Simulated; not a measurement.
Input and command of a plane-wave DFT calculation:

```yaml
crystal:
  lattice:
    - [4.5639312421, 0.0, 0.0]
    - [-2.281965621, 3.9524803968, 0.0]
    - [0.0, 0.0, 2.7777561051]
  atoms:
    - { symbol: Nb, position: [0.3333333333, 0.6666666667, 0.3328693924] }
    - { symbol: Nb, position: [0.6666666667, 0.3333333333, 0.6671306076] }
    - { symbol: Si, position: [0.0, 0.0, 0.0] }
basis:
  ecutwfc: 420
kpoints:
  mp_grid: { grid: [12, 12, 16] }
hamiltonian:
  xc: pbe
scf:
  occupations: { method: gaussian, width: 0.1 }
output:
  forces: true
  stress: true
  eigenvalues: true
  write_density: true
  write_potential: true
  elf: true
  volumetric_format: npy
relax:
  adjacent_minimum: "off"
  f_tol: 0.01
  max_steps: 80
  cell: { stress_tol: 0.05 }
```

```bash
dft run input.yaml --threads 1 --pin off --max-ram 2560MiB --backend cpu --events-out ev --progress --plain --runs-dir out
```

Processor: Arm Neoverse V2, 1 thread, on a host shared with other jobs.

Estimate time, memory and problem size.

About 77 s on 1 thread of Arm Neoverse V2, with other jobs on the host, peak memory 0.49 GiB. It solves 19 bands at 255 k points (the mesh reduced by the symmetry that the task leaves, which can be less than the crystal's) with about 963 plane waves (on the last cell), in 33 SCF iterations over 5 ionic steps.
